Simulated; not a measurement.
**SbSe5: from a guess to a relaxed structure**

Theory: DFT PBE, scalar-relativistic, plane waves, PAW. Cutoff 420 eV, Gaussian smearing, Γ-centred meshes. Cell and atoms relax first on a coarse mesh, the cell is then made exact in the group found at 0.06 to 0.08 Å, and last on a converged mesh; the steps can't lower the symmetry of their start. No spin polarisation.

Recipe of this trial structure of SbSe5: random cell by space group and Wyckoff sites (R-3m, No. 166). The dimensions are guesses.

```
Sb Se
1.0
     3.16491    1.82726    5.41532
    -3.16491    1.82726    5.41532
     0.00000   -3.65452    5.41532
Sb Se
1 5
Direct
  0.50000 0.50000 0.50000
  0.50000 0.50000 0.00000
  0.00000 0.50000 0.50000
  0.50000 0.00000 0.50000
  0.19983 0.19983 0.19983
  0.80017 0.80017 0.80017
```

The zero of energy is the elements' standard structures at the same level; no fitted shifts are applied.

Problem. Where does the relaxation end?

Solution. The symmetry stays R-3m (No. 166). The volume per atom shrinks by 6.2 %, from 31.3 to 29.4 Å³. The shortest distance goes from 2.84 Å (Se–Se) to 2.63 Å (Se–Se). The ratio c/a of the conventional cell changes by a factor of 0.57. Conventional cell: a = 7.491 Å, c = 10.886 Å. Around Sb lie 6 Se at 2.82 Å and 2 Se at 3.31 Å; around Se on a site of symmetry 2/m lie 2 Se at 2.63 Å and 2 Sb at 2.82 Å; Se on a site of symmetry 3m has 3 Se at 2.63 Å and 1 Sb at 3.31 Å.

```cif
data_structure
_symmetry_space_group_name_H-M 'R-3m:H'
_symmetry_Int_Tables_number 166
_cell_length_a 7.4907
_cell_length_b 7.4907
_cell_length_c 10.8857
_cell_angle_alpha 90.000
_cell_angle_beta 90.000
_cell_angle_gamma 120.000
_cell_volume 528.98
loop_
_atom_site_label
_atom_site_type_symbol
_atom_site_symmetry_multiplicity
_atom_site_Wyckoff_symbol
_atom_site_fract_x
_atom_site_fract_y
_atom_site_fract_z
_atom_site_occupancy
Sb1 Sb 3 b 0.33333 0.66667 0.16667 1
Se1 Se 9 e 0.16667 0.33333 0.33333 1
Se2 Se 6 c 0.33333 0.66667 0.86270 1
```

Problem. How does it come out in energy, and is it a metal?

Solution. The energy over the elements is +0.11 eV/atom and the gap on the 6×6×6 mesh of the 6-atom cell is 0 eV (a metal).

It can't be a ground state, since the elements alone are lower.

The last run used Gaussian smearing of 0.10 eV. Spin–orbit coupling, which can matter for Sb, is left out. An odd number of electrons in the primitive cell allows no gap without spin; a larger cell or a magnetic state could open one. The reference form of Se is held partly by dispersion forces, which this level lacks. A structure relaxed within its symmetry needn't be a true minimum. Another cell of the same search, in P-3m1, lies 94 meV/atom lower, so this cell isn't the stable form at this level.

Run times: 3 of the runs behind this (PBE cell relaxation; inputs of 6 atoms) needed 40 to 62 s of wall time each, on one thread of AMD EPYC 7R43 (Zen 3). Launch command: `dft run input.yaml --threads 1 --pin off --max-ram 2560MiB --backend cpu --events-out ev --progress --plain --runs-dir out`. The hosts were shared, so the times are rough. The program was a development build.
